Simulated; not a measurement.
Theory: DFT PBE, scalar-relativistic, plane waves, PAW. All cells share a 420 eV cutoff and Γ-centred k meshes spaced about 0.3 Å⁻¹ or finer (0.25 for metals, 2π included). No spin polarisation.

A search over trial structures of Zr₄B₂S gave this relaxed cell.

```cif
data_structure
_symmetry_space_group_name_H-M 'P2/m'
_symmetry_Int_Tables_number 10
_cell_length_a 6.0411
_cell_length_b 3.5081
_cell_length_c 6.1838
_cell_angle_alpha 90.000
_cell_angle_beta 108.729
_cell_angle_gamma 90.000
_cell_volume 124.11
loop_
_atom_site_label
_atom_site_type_symbol
_atom_site_symmetry_multiplicity
_atom_site_Wyckoff_symbol
_atom_site_fract_x
_atom_site_fract_y
_atom_site_fract_z
_atom_site_occupancy
Zr1 Zr 2 n 0.26113 0.50000 0.27947 1
Zr2 Zr 2 m 0.75874 0.00000 0.27683 1
B1 B 1 g 0.50000 0.00000 0.50000 1
B2 B 1 f 0.00000 0.50000 0.50000 1
S1 S 1 a 0.00000 0.00000 0.00000 1
```

Q: Does it survive phonon and random-displacement tests?

A: As far as tested, yes. The phonons on a 1×2×1 q mesh of the computed 7-atom cell show no imaginary mode. (Phonon run: 6×10×6 k mesh, Gaussian smearing of 0.10 eV.) After random moves of the atoms it relaxes back. The optical modes at Γ run from 149 to 587 cm⁻¹. Zr on its first site is surrounded by 3 B at 2.39–2.40 Å and 2 S at 2.61 Å; around Zr on its second site lie 3 B at 2.39–2.41 Å and 1 S at 2.58 Å; B on its first site has 6 Zr at 2.39–2.40 Å; S has 6 Zr at 2.58–2.61 Å; 1 more site not described. The phonon run warned that its eigensolver hadn't fully converged.

Phonons of metals hang on the k mesh and the smearing.

Wall times, where recorded: PBE cell relaxation (7 atoms), 11 min on one thread; PBE phonon run, 29 min on 3 threads. They ran on Intel Xeon at 2.5 GHz (Skylake/Cascade Lake). Launch command of the longer: `dft run input.yaml --threads 3 --pin off --max-ram 7680MiB --backend cpu --events-out ev --progress --plain --runs-dir out`. This isn't a like-for-like benchmark. The hosts were shared with other jobs. The program was a development build.
